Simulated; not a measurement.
**Surface calculation: fcc Cu (111), 6 layers**

The slab is cut from the fcc crystal, the stable phase, as relaxed on PAW files (11.31 Å³/atom), with 16 Å of vacuum and a dipole correction:

```
Cu
1.0
     2.51982    0.00000    0.00000
    -1.25991    2.18223    0.00000
     0.00000    0.00000   26.28710
Cu
6
Direct
  0.16667 0.33333 0.30433
  0.50000 0.00000 0.38260
  0.83333 0.66667 0.46087
  0.16667 0.33333 0.53913
  0.50000 0.00000 0.61740
  0.83333 0.66667 0.69567
```

All numbers are PBEsol results (scalar-relativistic) from the program, with a Γ-centred 18×18×1 k mesh, Fermi–Dirac smearing of 0.1 eV, no spin polarisation. Methods: LAPW: all electrons, basis error target 1 meV/atom; PAW: frozen-core files, cutoff 420 eV.

The bulk energy comes from a cell in the slab's orientation on a 18×18×7 mesh. The surface energy is (E(slab) − N·E(bulk))/2A at zero smearing, the mean of both faces; thin slabs carry quantum-size effects.

The PAW files were made under PBE.

Question: As cut, the LAPW slab lies 1.132 eV above 6 atoms of bulk. What surface energy is that?

Answer: Over two faces of 5.50 Å² it is 102.9 meV/Å², and times 16.02 J/m² per eV/Å² that gives γ = 1.649 J/m².

Question: What do relaxation and the other method give, and what work function comes out?

Answer: 

| method | γ as cut (J/m²) | γ relaxed (J/m²) | Φ as cut (eV) | Φ relaxed (eV) |
| --- | --- | --- | --- | --- |
| LAPW | 1.649 | 1.648 | 4.99 | 4.98 |
| PAW | 1.650 | 1.648 | 4.99 | 4.98 |

Question: How do the spacings between the planes relax?

Answer: From the bottom face up: d12 -0.9 % of 2.057 Å, d23 -0.3 % of 2.057 Å, d34 -0.1 % of 2.057 Å, d45 -0.3 % of 2.057 Å, d56 -0.9 % of 2.057 Å.

Question: A field of 0.3 V/Å is applied along the normal, atoms held. What follows?

Answer: LAPW finds an induced dipole of 0.1222 e·Å a cell (PAW 0.1221), that is 13.40 Å for 4πα over the area, against 10.23 Å between the outer atoms.

Question: A 2p core hole is made on one atom of each kind in every 1×1 cell (PAW hole dataset, neutral cell, valence without spin). What does it cost by layer?

Answer: layer 1 935.98 eV, layer 2 936.30 eV, layer 3 936.29 eV. Shifts between layers mean more than the absolute values, and a whole layer of holes screens otherwise than one hole.

Question: In the relaxed 1×1 cell, replace the outer, then the middle Cu by Zn, which changes a whole layer. What shift does this Z+1 picture give?

Answer: E(outer) − E(middle) = -0.27 eV by LAPW and -0.27 eV by PAW; a positive value puts the surface line at higher binding energy.

Cost: 13 timed runs behind this (inputs of 3 to 6 atoms) needed 4 s to 3 min of wall time each (median 66 s), on 2 threads of Intel Xeon Platinum 8488C (Sapphire Rapids). Launch command: `dft run input.yaml --threads 2 --pin off --max-ram 4096MiB --backend cpu --events-out ev --progress --plain --runs-dir out`. The hosts were shared, so the times are rough. The program was a development build.
